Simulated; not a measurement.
# Zn2Pb3: start and end of a relaxation

A trial structure of Zn2Pb3 was built thus: species swapped into a database cell of Cd3P2 (Pn-3m, No. 224), with Pb on the Cd sites and Zn on the P sites. Its size is a rough estimate.

start.xyz

```xyz
10
Lattice="6.2390 0.0000 0.0000 0.0000 6.2390 0.0000 0.0000 0.0000 6.2390" Properties=species:S:1:pos:R:3 pbc="T T T"
Zn    1.5598    1.5598    1.5598
Zn    1.5598    4.6793    4.6793
Zn    4.6793    4.6793    1.5598
Zn    4.6793    1.5598    4.6793
Pb    0.0000    3.1195    3.1195
Pb    0.0000    3.1195    0.0000
Pb    3.1195    0.0000    3.1195
Pb    0.0000    0.0000    3.1195
Pb    3.1195    0.0000    0.0000
Pb    3.1195    3.1195    0.0000
```

All numbers below come from DFT PBE, scalar-relativistic, plane waves, PAW. Cutoff 420 eV, Gaussian smearing, Γ-centred meshes. Cell and atoms relax first on a coarse mesh, the cell is then made exact in the group found at 0.06 to 0.08 Å, and last on a converged mesh; the steps can't lower the symmetry of their start. No spin polarisation.

end.xyz

```xyz
10
Lattice="6.7914 0.0000 0.0000 0.0000 6.7914 0.0000 0.0000 0.0000 6.7914" Properties=species:S:1:pos:R:3 pbc="T T T"
Zn    1.6978    1.6978    1.6978
Zn    1.6978    5.0935    5.0935
Zn    5.0935    5.0935    1.6978
Zn    5.0935    1.6978    5.0935
Pb    0.0000    3.3957    3.3957
Pb    0.0000    3.3957    0.0000
Pb    3.3957    0.0000    3.3957
Pb    0.0000    0.0000    3.3957
Pb    3.3957    0.0000    0.0000
Pb    3.3957    3.3957    0.0000
```

The symmetry stays Pn-3m (No. 224). The volume per atom grows by 29.0 %, from 24.3 to 31.3 Å³. The shortest distance goes from 2.70 Å (Zn–Pb) to 2.94 Å (Zn–Pb).

```json
{"Volume per atom": "31.32 Å³", "Density": "7.98 g/cm³", "Formation energy": "+0.28 eV/atom", "Gap on the 6×6×6 mesh of the 10-atom cell": "0 eV (a metal)"}
```

Formation energies are uncorrected and refer to the elements' standard structures at the same level. It can't be a ground state, since the elements alone are lower.

The last run used Gaussian smearing of 0.10 eV. These runs have no spin–orbit coupling, which can matter for Pb. A structure relaxed within its symmetry needn't be a true minimum. Another cell of the same search, in P-3m1, lies 137 meV/atom lower, so this cell isn't the stable form at this level.

Timing: 3 of the runs behind this (PBE cell relaxation; inputs of 5 to 10 atoms) took 29 to 98 s of wall time each, on one thread of Intel Xeon Platinum 8375C (Ice Lake). Launch command: `dft run input.yaml --threads 1 --pin off --max-ram 2560MiB --backend cpu --events-out ev --progress --plain --runs-dir out`. The hosts were shared, and the program was a development build.
